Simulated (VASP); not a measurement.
# SnSe: surface energy

SnSe, slab, 20 atoms in the cell. PBE; PAW potentials Sn_d, Se (PBE set).

Crystal: SnSe, Fm-3m; Vacuum (Å): 20; k-point spacing in the plane (1/Å): 0.2; Face: (1 1 0); Atomic planes: 10; Starting cell: bulk cell relaxed first with the same functional.

## Input

INCAR.step1:
```
PREC = Accurate ; ENCUT = 430
EDIFF = 1E-7 ; ISMEAR = 0
SIGMA = 0.02 ; LREAL = F
LASPH = T ; ALGO = Normal
NELM = 120 ; LWAVE = F
LCHARG = F ; GGA = PE
KPAR = 8
```

INCAR.step2, as INCAR.step1 but for:
```
+ LVHAR = T
+ LVACPOTAV = T
+ LDIPOL = T
+ IDIPOL = 3
+ DIPOL = 0.5 0.5 0.5
```

KPOINTS.step1:
```
Automatic mesh
0
Gamma
  8 6 25
  0 0 0
```

KPOINTS.step2:
```
Automatic mesh
0
Gamma
  8 6 1
  0 0 0
```

POSCAR.step1:
```
SnSe
1.0
    4.2814305299      0.0000000000      0.0000000000
    0.0000000000      6.0548571218      0.0000000000
    2.1407152650      3.0274285609      2.1407152650
Sn Se
1 1
Direct
    0.0000000000      0.0000000000      0.0000000000
    0.0000000000      0.5000000000      0.0000000000
```

POSCAR.step2:
```
SnSe
1.0
    4.2814305299      0.0000000000      0.0000000000
    0.0000000000      6.0548571218      0.0000000000
    0.0000000000      0.0000000000     39.2664373820
Sn Se
10 10
Direct
    0.2500000000      0.2500000000      0.2546704175
    0.7500000000      0.7500000000      0.3091881024
    0.2500000000      0.2500000000      0.3637057874
    0.7500000000      0.7500000000      0.4182234725
    0.2500000001      0.2500000000      0.4727411575
    0.7500000001      0.7500000000      0.5272588425
    0.2500000001      0.2500000000      0.5817765275
    0.7500000001      0.7500000000      0.6362942126
    0.2500000001      0.2500000000      0.6908118976
    0.7500000001      0.7500000000      0.7453295825
    0.2500000000      0.7500000000      0.2546704175
    0.7500000000      0.2500000000      0.3091881024
    0.2500000000      0.7500000000      0.3637057874
    0.7500000000      0.2500000000      0.4182234725
    0.2500000001      0.7500000000      0.4727411575
    0.7500000001      0.2500000000      0.5272588425
    0.2500000001      0.7500000000      0.5817765275
    0.7500000001      0.2500000000      0.6362942126
    0.2500000001      0.7500000000      0.6908118976
    0.7500000001      0.2500000000      0.7453295825
```

Commands (each step's output is kept before the next begins):
```
cat potpaw_PBE.64/Sn_d/POTCAR potpaw_PBE.64/Se/POTCAR > POTCAR
cp INCAR.step1 INCAR
cp KPOINTS.step1 KPOINTS
cp POSCAR.step1 POSCAR
mpirun -np 8 vasp_std > vasp.out
rm WAVECAR CHG
cp INCAR.step2 INCAR
cp KPOINTS.step2 KPOINTS
cp POSCAR.step2 POSCAR
mpirun -np 8 vasp_std > vasp.out
```

## Result

- Surface energy, atoms not relaxed (J/m²): 0.44
- Work function, upper and lower face (eV): 4.36, 4.36

Work function: 4.36 eV on both faces.

Limits: The face is cut as in the bulk; no reconstruction is tried; the atoms keep their starting positions, so the number serves for convergence, not as the relaxed result; band edges are those on the mesh, and even and odd meshes hold different points.

VASP 6.6.1 took 814 s on 8 cores (Intel Xeon 6975P-C (Granite Rapids)), a shared host.
